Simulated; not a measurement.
An input:

```yaml
crystal:
  lattice:
    - [-1.865964593, 2.2709171054, 1.6631512315]
    - [2.2709171054, -1.865964593, 1.6631512315]
    - [3.7644451193, 3.7644451193, -0.9214799634]
  atoms:
    - { symbol: Zr, position: [0.04152048, 0.95847952, 0.0] }
    - { symbol: Zr, position: [0.70847952, 0.29152048, 0.5] }
hamiltonian:
  xc: revpbe
  pseudopotentials:
    kind: paw
    paw:
      Zr: "pseudopotentials/Zr.paw"
basis:
  ecutwfc: 420
  fft_grid_basis: typed
kpoints:
  mp_grid: { grid: [13, 13, 7], shift: [0, 0, 0] }
magnetization:
  spin_polarized: false
scf:
  occupations: { method: fermi_dirac, width: 0.1 }
  lower_state_search: "off"
output:
  stress: true
  write_density: true
  write_potential: true
  elf: true
  volumetric_format: npy
```

Terminal output

```
Engine: dft, aarch64-unknown-linux-gnu
Pseudopotentials: kind: paw
Pseudopotential: Zr, paw, valence charge 12, recommended cutoff 420 eV (normal) 
Functional definition: revPBE
  parameter kappa = 1.245
  parameter beta = 0.06672455060314922
  exchange = pbe_x(kappa = kappa, mu = beta*pi^2/3)
  correlation = pbe_c(beta = beta)
Crystal: 2 atoms, lattice volume = 53.344 Å³
Basis set: ecut = 420 eV, 1087 PW (Γ)
Bands: 16, of which v1, the nominal top of the filled ones, is band 12 counted from 1 (11 counted from 0)
Symmetry: 4 space group operations
Space group: C2/c (ITA 15), of the structure as read, at distance tolerance 3.8e-5 Å
k-points: 322 of 1183
Non-local potential: Zr, projectors of the file, l = 0: 3, l = 1: 2, l = 2: 2, l = 3: 2
PAW form: soft (Blöchl's): semilocal exchange-correlation on the pseudo side does not see the compensation charge
PAW frozen core: Zr, regenerated for the run's functional, and the local potential with it (the file was generated under x = pbe(κ = 0.804, μ = 0.2195149727645171), c = pbe(β = 0.06672455060314922))
PAW one-centre angular grid: Zr, 590 points (default); XC on 64 Gauss nodes
Initial density: superposition of atomic densities (neutral atoms: chi_scale 0, normalization atom), corrected by the library's trained network
Initial wavefunctions: pseudopotential atomic-orbital guess
Functional: x = revpbe(κ = 1.245, μ = 0.2195149727645171), c = pbe(β = 0.06672455060314922)
SCF iter   1: F=—  HF=-8377.271252 eV  |F-HF|=—  |Δ(HF+E_count)|=         —  Δρ=4.09e-3  dr2=7.21e-3  ethr=1.77e-3  ⟨swp⟩=4.6  Hψ=21611  notcnv=0
SCF iter   2: F=—  HF=-8377.269115 eV  |F-HF|=—  |Δ(HF+E_count)|=   2.14e-3  Δρ=2.45e-3  dr2=2.96e-3  ethr=3.00e-5  ⟨swp⟩=1.0  Hψ=7731  notcnv=0
SCF iter   3: F=—  HF=-8377.268803 eV  |F-HF|=—  |Δ(HF+E_count)|=   3.12e-4  Δρ=3.99e-4  dr2=7.45e-5  ethr=1.23e-5  ⟨swp⟩=2.0  Hψ=6585  notcnv=0
SCF iter   4: F=—  HF=-8377.268787 eV  |F-HF|=—  |Δ(HF+E_count)|=   1.58e-5  Δρ=8.33e-5  dr2=3.90e-6  ethr=3.10e-7  ⟨swp⟩=2.9  Hψ=9057  notcnv=0
SCF iter   5: F=—  HF=-8377.268786 eV  |F-HF|=—  |Δ(HF+E_count)|=   8.24e-7  Δρ=2.69e-5  dr2=2.58e-7  ethr=1.63e-8  ⟨swp⟩=2.4  Hψ=6549  notcnv=0
SCF iter   6: F=-8377.268786 eV  HF=-8377.268786 eV  |F-HF|=4.67e-10  |Δ(HF+E_count)|=  7.28e-12  Δρ=3.68e-6  dr2=6.82e-9  ethr=4.17e-10  ⟨swp⟩=7.1  Hψ=30866  notcnv=0
SCF 1 converged in 6 iterations: F = -8377.268786 eV  dr2 = 6.82e-9
SCF converged after 6 iterations
Free energy (F): -8377.268786 eV
Harris-Foulkes:  -8377.268786 eV  (|F-HF|=4.67e-10)
Internal energy: -8377.189688 eV  (E = F + TS)
E sigma→0 (E₀):  -8377.229237 eV
Entropy (-TS):   -0.079098 eV (-39.549 meV/atom)
Fermi energy:    11.968453 eV
--- Per-component energies (eV) ---
  E_band       = -246.078684
  E_kinetic    = 657.990007
  E_local      = -1378.265626  (includes V_loc(G=0)·N_el)
  E_nonlocal   = 159.027653
  E_hartree    = 426.051755
  E_xc         = -320.616993
  E_vxc        = -377.549179  (∫ρ·V_xc dr)
  E_paw        = -5916.999967  (= ΣΔE_a)
  E_vpaw       = -159.385017  (= ΣTr[D̂ρ^β])
  E_aug_tail   = 0.000049  (compensation charges beyond the density's cutoff)
  E_ewald      = -2004.264802
  E_core_change = -0.111763  (= ΣΔE_core)
  E_smearing   = -0.079098  (= −TS)
  E_closure    = 0.000000  (closes the sum)
  Σ components = -8377.268786   (vs F -8377.268786, Δ=0.00e0)
--- Stress (GPa, compression-positive) ---
       -8.486658      -0.175229       0.063867
       -0.175229      -8.486658       0.063867
        0.063867       0.063867      -8.291012
  P = ⅓ Tr σ = -8.4214 GPa (-84.214 kbar)
--- Band table (eV; the first three rows and the last of 322) ---
  k-point 0: bands = ["-37.1534", "-37.0690", "-15.4623", "-14.9087", "-14.9077", "-14.8289", "-14.8181", "-14.8177", "6.6225", "9.3064", "12.6898", "12.8187", "12.8307", "12.9003", "13.3811", "13.3883"]
  k-point 1: bands = ["-37.1493", "-37.0732", "-15.4324", "-14.9043", "-14.9033", "-14.8618", "-14.8227", "-14.8222", "6.7682", "9.2541", "12.4538", "12.7491", "12.7602", "12.7902", "13.2800", "13.2872"]
  k-point 2: bands = ["-37.1377", "-37.0850", "-15.3478", "-14.9532", "-14.8918", "-14.8909", "-14.8353", "-14.8348", "7.1846", "9.0148", "12.0632", "12.5046", "12.6672", "12.6771", "13.0529", "13.0600"]
  k-point 321: bands = ["-37.0680", "-37.0615", "-15.3999", "-15.3717", "-15.0099", "-14.9806", "-14.9672", "-14.9471", "9.4044", "9.6358", "11.0332", "11.2433", "12.9700", "13.2940", "13.6102", "14.3431"]
```

The revPBE equation of state behind this (2 atoms in its input) needed 6.6 s on 2 threads (processor not recorded). The program was a development build.
